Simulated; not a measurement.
Method: DFT PBE, scalar-relativistic, plane waves, PAW. Settings: cutoff 420 eV, Γ-centred meshes spaced at most about 0.3 Å⁻¹, and about 0.25 Å⁻¹ or finer for metals (2π included), Gaussian smearing. No spin polarisation.

These are static total energies at zero pressure.

Two forms of Na3HfO were relaxed alike.

A.

```cif
data_structure
_symmetry_space_group_name_H-M 'Pm-3m'
_symmetry_Int_Tables_number 221
_cell_length_a 4.7502
_cell_length_b 4.7502
_cell_length_c 4.7502
_cell_angle_alpha 90.000
_cell_angle_beta 90.000
_cell_angle_gamma 90.000
_cell_volume 107.18
loop_
_atom_site_label
_atom_site_type_symbol
_atom_site_symmetry_multiplicity
_atom_site_Wyckoff_symbol
_atom_site_fract_x
_atom_site_fract_y
_atom_site_fract_z
_atom_site_occupancy
Na1 Na 3 d 0.50000 0.00000 0.00000 1
Hf1 Hf 1 b 0.50000 0.50000 0.50000 1
O1 O 1 a 0.00000 0.00000 0.00000 1
```

B.

```cif
data_structure
_symmetry_space_group_name_H-M 'Pm-3m'
_symmetry_Int_Tables_number 221
_cell_length_a 6.1883
_cell_length_b 6.1883
_cell_length_c 6.1883
_cell_angle_alpha 90.000
_cell_angle_beta 90.000
_cell_angle_gamma 90.000
_cell_volume 236.98
loop_
_atom_site_label
_atom_site_type_symbol
_atom_site_symmetry_multiplicity
_atom_site_Wyckoff_symbol
_atom_site_fract_x
_atom_site_fract_y
_atom_site_fract_z
_atom_site_occupancy
Na1 Na 3 d 0.50000 0.00000 0.00000 1
Hf1 Hf 1 a 0.00000 0.00000 0.00000 1
O1 O 1 b 0.50000 0.50000 0.50000 1
```

Question: Which arrangement of the elements on these sites is preferred, and by what margin?

Answer: A is lower, by 1.43 eV/atom. The two share one framework of sites and differ in which element sits where. A has the antiperovskite type, space group Pm-3m (No. 221), 21.4 Å³/atom and no gap on its mesh; B has space group Pm-3m (No. 221), 47.4 Å³/atom and no gap. Counting Hf or Na atoms around O (for each partner element, those within 1.25 times its shortest distance or 1.15 times the sum of covalent radii, where it is the nearest in units of that sum or under 1.3; the shortest distance is added where it exceeds 1.18 times the sum of covalent radii), A has O 6 and B has O 12 from 4.4 Å. The denser one is the lower, and pressure would at first widen the difference. Even the lower one lies +0.27 eV/atom against the reference forms of the elements (uncorrected), so neither is stable at this level. In A, Na is surrounded by 2 O at 2.38 Å, 4 Hf at 3.36 Å and 8 Na at 3.36 Å; Hf is surrounded by 12 Na at 3.36 Å; O has 6 Na at 2.38 Å. In B, around Na lie 2 Hf at 3.09 Å, 4 O at 4.38 Å and 8 Na at 4.38 Å; around Hf lie 6 Na at 3.09 Å; around O lie 12 Na at 4.38 Å (long against the sum of covalent radii). Both come from invented guesses. The lowest form computed isn't among them: it has space group P6/mmm (No. 191), 30.2 Å³/atom and lies 0.76 eV/atom below the best shown.

Spin–orbit coupling, which can matter for Hf, is left out. O stands nearly free of neighbours here, and without spin polarisation the energy of such atoms comes out too high. A magnetic state wasn't ruled out in cells without spin, among them Pm-3m at 21.4 Å³/atom, Pm-3m at 47.4 Å³/atom.
